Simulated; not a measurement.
The calculation used DFT PBE, scalar-relativistic, plane waves, PAW. Each cell gets a short relaxation within its symmetry: 420 eV, a coarse mesh through Γ, smearing of 0.15 eV, at most 16 steps to 0.08 eV/Å and 0.8 GPa. No spin polarisation. Energies are free energies per atom, good to about 0.1 eV/atom between metallic cells, end volumes are rough, and groups of ends are read at 0.1 Å.

Two unrelaxed guesses for Be2CdS3:

A.

```
CELL_PARAMETERS angstrom
4.19306 0.00000 0.00000
0.00000 4.19306 0.00000
0.00000 0.00000 7.09668
ATOMIC_POSITIONS crystal
Be 0.00000 0.50000 0.00000
Be 0.50000 0.00000 0.00000
Cd 0.50000 0.50000 0.50000
S 0.00000 0.00000 0.86454
S 0.00000 0.00000 0.13546
S 0.00000 0.00000 0.50000
```

B.

```
CELL_PARAMETERS angstrom
5.50000 -3.17500 0.00000
5.50000 3.17500 0.00000
0.00000 0.00000 5.98000
ATOMIC_POSITIONS crystal
Be 0.49800 0.16800 0.50000
Be 0.83200 0.50200 0.50000
Be 0.50200 0.83200 0.00000
Be 0.16800 0.49800 0.00000
Cd 0.16700 0.83300 0.49500
Cd 0.83300 0.16700 0.99500
S 0.47500 0.83500 0.38500
S 0.16500 0.52500 0.38500
S 0.85500 0.14500 0.39000
S 0.52500 0.16500 0.88500
S 0.83500 0.47500 0.88500
S 0.14500 0.85500 0.89000
```

Problem. Which is lower as given, and which after relaxing?

Solution. As given, B is lower by 0.62 eV/atom. Relaxed, B is lower by 0.81 eV/atom, so the order holds. A goes from P4/mmm at 20.8 Å³/atom to P4/mmm at 18.8 Å³/atom and gains 0.67 eV/atom. B goes from Cmc2_1 at 17.4 Å³/atom to Cmc2_1 at 17.6 Å³/atom and gains 0.86 eV/atom. The closest pair in A goes from S–S at 1.92 Å to Be–S at 2.26 Å. The closest pair in B goes from Cd–S at 2.07 Å to Be–S at 2.12 Å. At the end: counting S atoms around Be and Cd (those within 1.25 times the shortest such distance or 1.15 times the sum of covalent radii), A and B both have Be 4, Cd 4.

No dispersion correction is applied, so the spacing and binding between layers, chains or molecules are poorly described (P4/mmm), and this can change margins and order among such cells.

Timing: of two of the runs behind this (PBE cell relaxation; inputs of 6 to 12 atoms), the shorter took 17 s of wall time and the longer 32 s, on one thread of Arm Neoverse V1. Launch command: `dft run input.yaml --threads 1 --pin off --max-ram 2560MiB --backend cpu --events-out ev --progress --plain --runs-dir out`. The hosts were shared, so the times are rough. The program was a development build.
